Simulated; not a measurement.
A plane-wave run on Mg2Si2P3

The input, for the program (plane waves, PAW):

```yaml
crystal:
  lattice:
    - [0.042454, 5.794567, -0.112958]
    - [5.996481, 0.042454, -0.125252]
    - [3.129848, 3.018057, -4.906188]
  atoms:
    - { symbol: P, position: [0.67341, 0.107658, 0.263807] }
    - { symbol: P, position: [0.86306, 0.926048, 0.729706] }
    - { symbol: P, position: [0.1058, 0.642163, 0.251119] }
    - { symbol: Si, position: [0.983884, 0.986945, 0.012179] }
    - { symbol: Si, position: [0.754639, 0.295896, 0.530369] }
    - { symbol: Mg, position: [0.286125, 0.785965, 0.465988] }
    - { symbol: Mg, position: [0.515854, 0.511415, 0.997924] }
kpoints:
  mp_grid: { grid: [4, 4, 4], shift: [0.5, 0.5, 0.5] }
magnetization:
  spin_polarized: false
scf:
  occupations: { method: fermi_dirac }
  lower_state_search: "off"
  max_iter: 200
hamiltonian:
  pseudopotentials: { kind: paw }
  xc: r2scan
basis:
  ecutwfc: 500
  fft_grid_basis: typed
output:
  forces: true
  stress: true
  eigenvalues: true
  bader: true
  populations: true
  elf: true
  write_potential: true
  volumetric_format: npy
  dos:
    e_range: [-12, 8]
    de: 0.05
    projected: { site_lists: { Mg: [Mg], P: [P], Si: [Si] } }
checkpoint:
  read: saved_state
```

The saved state is an earlier solution for the same cell, perhaps on another mesh. 

Parts of the output:

```
SCF iter   1: F=-7408.0959 eV  Δρ=3.41e-4  dr2=2.08e-4  dr2_τ=8.89e-5
SCF iter   2: F=-7408.0960 eV  Δρ=2.01e-4  dr2=8.51e-5  dr2_τ=1.15e-5
SCF iter   3: F=-7408.0960 eV  Δρ=4.40e-5  dr2=7.61e-6  dr2_τ=2.07e-7
SCF iter   4: F=-7408.0960 eV  Δρ=1.57e-5  dr2=1.10e-6  dr2_τ=3.27e-8
SCF iter   5: F=-7408.0960 eV  Δρ=5.61e-6  dr2=1.37e-7  dr2_τ=2.15e-9
SCF iter   6: F=-7408.0960 eV  Δρ=2.07e-6  dr2=2.07e-8  dr2_τ=1.84e-10
Free energy (F): -7408.0960 eV
Harris-Foulkes:  -7408.0960 eV  (|F-HF|=2.97e-9)
Internal energy: -7408.0038 eV  (E = F + TS)
E sigma→0 (E₀):  -7408.0499 eV
Entropy (-TS):   -0.0922 eV (-13.177 meV/atom)
Fermi energy:    5.3629 eV
--- Per-component energies (eV) ---
  E_band       = -782.6546
  E_kinetic    = 438.3241
  E_local      = -4056.4672  (includes V_loc(G=0)·N_el)
  E_nonlocal   = 341.6863
  E_hartree    = 1480.5795
  E_xc         = -330.1125
  E_vxc        = -370.5156  (∫ρ·V_xc dr)
  E_paw        = -3358.5042  (= ΣΔE_a)
  E_vpaw       = -114.9164  (= ΣTr[D̂ρ^β])
  E_aug_tail   = 0.0000  (compensation charges beyond the density's cutoff)
  E_vtau       = 18.0744  (kinetic-family band-sum trace: ∫τ·v_τ [+ j·A + Jᵃ·Aᵃ] dr)
  E_ewald      = -1923.0321
  E_core_change = -0.4778  (= ΣΔE_core)
  E_smearing   = -0.0922  (= −TS)
--- Forces (eV/Å), atoms counted from 1 ---
  atom   1  P      1.8600     0.8439    -0.0461
  atom   2  P      0.5863     2.0358    -0.5038
  atom   3  P      0.2502     0.6850     0.9355
  atom   4  Si    -0.3521    -0.1529     1.4217
  atom   5  Si    -0.9659    -2.0279    -0.6497
  atom   6  Mg    -0.6453    -1.2018    -0.8110
  atom   7  Mg    -0.7332    -0.1820    -0.3466
--- Stress (GPa, compression-positive) ---
       -2.7867       1.6022       4.2201
        1.6022       1.0696       5.5821
        4.2201       5.5821       0.6311
  P = ⅓ Tr σ = -0.3620 GPa (-3.620 kbar)
```

Origin: a cell with a point defect, so it need not be a known compound. Caveats: many states at the Fermi level without spin polarisation, so a magnetic state may lie lower; the k mesh is coarse if the cell is a metal; atoms or cell far from equilibrium.

Cost: the run behind this (7 atoms in its input) needed 59 s of wall time on 2 threads (processor not recorded). The program was a development build.
